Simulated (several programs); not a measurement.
**HfTe2 (2H monolayer) from semi-empirical methods to plane-wave DFT**

A free-standing 2H monolayer of HfTe2, relaxed with r2SCAN in the unnamed code, was computed with several methods. In-plane lattice: a = 3.925 Å, b = 3.925 Å, γ = 120.0°; thickness between the outer nuclei 3.66 Å. Hf has 6 Te at 2.91 Å; Te has 3 Hf at 2.91 Å. These are computed values for a spin-unpolarised cell that may be hypothetical; none is a measurement.

```yaml
crystal:
  lattice:
    - [3.92452, 0.00000, 0.00000]
    - [-1.96226, 3.39874, 0.00000]
    - [0.00000, 0.00000, 31.91471]
  atoms:
    - { symbol: Hf, position: [0.33333, 0.66667, 0.28200] }
    - { symbol: Te, position: [0.66667, 0.33333, 0.33930] }
    - { symbol: Te, position: [0.66667, 0.33333, 0.22470] }
```
Periodic in the plane only; c spans the vacuum.

Gaps and times are for a single point on this cell. Times are rough, from shared hosts (AMD EPYC 7R13 Processor; Arm Neoverse V1; NVIDIA H100 80GB HBM3), and each method has its own mesh and cell size. PM6 (MOPAC), PM7 (MOPAC), GFN1-xTB (tblite) treat a cluster of cells at its zone centre, which samples few k points: where these miss a band edge, the gap comes out too large for that reason alone. Gaps from k meshes are read at a limited set of points (mesh, symmetry points, PBE's band edges), so each method's own least gap may be somewhat smaller. xTB and the PM methods were fitted mostly to molecules, and can miss a solid's gap by electronvolts. Minimal bases can be far off for gaps. Times of the plane-wave ladder aren't listed, since it ran on unlike processors and cards. GLLB-SC's gap includes the derivative discontinuity. d marks a direct gap, i an indirect one (no mark: not told apart), a dash a value that wasn't computed or didn't pass its checks.

```json
{"method": "GFN1-xTB (tblite)", "kind": "tight binding", "gap (eV)": "0.84", "atoms computed": "cluster", "processor time": "–"}
{"method": "light PBE (260 eV and a coarse mesh)", "kind": "light plane-wave", "gap (eV)": "0.42 i", "atoms computed": "3", "processor time": "8 s"}
{"method": "PM7 (MOPAC)", "kind": "semi-empirical", "gap (eV)": "4.40", "atoms computed": "cluster", "processor time": "–"}
{"method": "PBE+SOC", "kind": "semilocal", "gap (eV)": "0.22 i", "atoms computed": "3", "processor time": "–"}
{"method": "PBE/single zeta (GPAW)", "kind": "small basis", "gap (eV)": "0.48 i", "atoms computed": "3", "processor time": "–"}
{"method": "LDA", "kind": "semilocal", "gap (eV)": "0.37 i", "atoms computed": "3", "processor time": "–"}
{"method": "PM6 (MOPAC)", "kind": "semi-empirical", "gap (eV)": "2.85", "atoms computed": "cluster", "processor time": "–"}
{"method": "PBE", "kind": "semilocal", "gap (eV)": "0.42 i", "atoms computed": "3", "processor time": "–"}
{"method": "HSE06", "kind": "hybrid", "gap (eV)": "1.00 i", "atoms computed": "3", "processor time": "–"}
{"method": "LC-ωPBE", "kind": "hybrid", "gap (eV)": "5.13 i", "atoms computed": "3", "processor time": "–"}
{"method": "PBE0", "kind": "hybrid", "gap (eV)": "1.65 i", "atoms computed": "3", "processor time": "–"}
{"method": "r2SCAN", "kind": "semilocal", "gap (eV)": "0.73 i", "atoms computed": "3", "processor time": "–"}
{"method": "GLLB-SC (GPAW)", "kind": "model potential", "gap (eV)": "0.90", "atoms computed": "3", "processor time": "–"}
{"method": "Hartree-Fock", "kind": "exact exchange", "gap (eV)": "6.02 i", "atoms computed": "3", "processor time": "–"}
{"method": "HSE06+SOC", "kind": "hybrid", "gap (eV)": "0.74 i", "atoms computed": "3", "processor time": "–"}
```

Against HSE06 (1.00 eV) and with closed or daggered gaps left aside, the nearest gap at the points sampled is that of GLLB-SC (GPAW) (-0.10 eV) and the farthest that of Hartree-Fock (+5.02 eV). HSE06 is only a yardstick of convenience, and nearness to it can be luck.

Runs without a result: GFN2-xTB (tblite) (single point).

Only the rows marked +SOC include spin-orbit coupling.
